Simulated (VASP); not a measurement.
Input of a VASP 6.6.1 run:

The input POSCAR:

```
MgSe                                    
1.0
    3.8921703300      0.0000000000      0.0000000000
    0.0000000000      3.8921703300      0.0000000000
    0.0000000000      0.0000000000     27.7609000000
  Mg              Se            
     6     6
Direct
     0.0000000000000000    0.0000000000000000    0.2581149551328563
     0.5000000000000000    0.5000000000000000    0.3475383511317506
     0.0000000000000000    1.0000000000000000    0.4522640185675947
     0.5000000000000000    0.5000000000000000    0.5477359814324055
     0.0000000000000000    0.0000000000000000    0.6524616488682494
     0.5000000000000000    0.5000000000000000    0.7418850448671438
     0.5000000000000000    0.5000000000000000    0.2482557398124516
     0.0000000000000000    0.0000000000000000    0.3527466435455284
     0.5000000000000000    0.5000000000000000    0.4494135091769804
     1.0000000000000000    0.0000000000000000    0.5505864908230197
     0.5000000000000000    0.5000000000000000    0.6472533564544715
     0.0000000000000000    0.0000000000000000    0.7517442601875484
```

INCAR.step1

```
SYSTEM = MgSe
PREC     = Accurate       ! precision mode
ENCUT    = 520            ! plane-wave cutoff, eV
EDIFF    = 1E-5           ! SCF threshold, eV
ISMEAR   = 0              ! smearing method
SIGMA    = 0.03           ! smearing width, eV
LREAL    = .False.        ! projectors in reciprocal space
LASPH    = .True.         ! aspherical terms in the spheres
NELM     = 100            ! most SCF steps
ALGO     = Normal         ! electronic algorithm
ISIF     = 2              ! what is computed and relaxed
LWAVE    = .True.         ! write WAVECAR
LDIPOL   = .True.       
IDIPOL   = 3            
DIPOL    = 0.5 0.5 0.500
GGA      = PE             ! functional
KPAR     = 8
```

Contents of INCAR.step2:

```
SYSTEM = MgSe
PREC     = Accurate       ! precision mode
ENCUT    = 520            ! plane-wave cutoff, eV
EDIFF    = 1E-7           ! SCF threshold, eV
ISMEAR   = 0              ! smearing method
SIGMA    = 0.03           ! smearing width, eV
LREAL    = .False.        ! projectors in reciprocal space
LASPH    = .True.         ! aspherical terms in the spheres
NELM     = 100            ! most SCF steps
ALGO     = Normal         ! electronic algorithm
ISIF     = 2              ! what is computed and relaxed
LWAVE    = .False.        ! write WAVECAR
LCHARG   = .True.         ! write CHGCAR
LDIPOL   = .True.       
IDIPOL   = 3            
DIPOL    = 0.5 0.5 0.500
GGA      = PE             ! functional
LHFCALC  = .True.         ! exact exchange
HFSCREEN = 0.2            ! screening, 1/A
PRECFOCK = Fast         
LVHAR    = .True.       
LVACPOTAV= .True.       
ISTART   = 1            
KPAR     = 8
```

Contents of KPOINTS:

```
regular mesh
0
Gamma
  5 5 1
  0 0 0
```

Potentials or basis: VASP PAW PBE potentials, release 64 (Mg, Se).

The run is started by

```sh
$ cat potpaw_PBE.64/Mg/POTCAR potpaw_PBE.64/Se/POTCAR > POTCAR
$ cp INCAR.step1 INCAR
$ mpirun -np 8 vasp_std > vasp.out
$ cp INCAR.step2 INCAR
$ mpirun -np 8 vasp_std > vasp.out
```

Question: Predict the ionisation potential of the upper face.

Answer: 5.87 eV.

Question: What does it give for the largest force?

Answer: 0.138 eV/Å.

Forces on the atoms (eV/Å):
```
Mg   0.000  0.000  0.056
Mg   0.000  0.000 -0.001
Mg   0.000  0.000 -0.007
Mg   0.000  0.000  0.007
Mg   0.000  0.000  0.001
Mg   0.000  0.000 -0.056
Se   0.000  0.000  0.138
Se   0.000  0.000 -0.039
Se   0.000  0.000  0.031
Se   0.000  0.000 -0.031
Se   0.000  0.000  0.039
Se   0.000  0.000 -0.138
```

Caveat: the PAW data sets were made with another functional, which shifts forces and pressure a little.

Run time: the VASP run behind this needed 6.3 min on 8 MPI ranks of Intel Xeon Platinum 8488C (Sapphire Rapids). The host was shared with other jobs, which can slow a run.
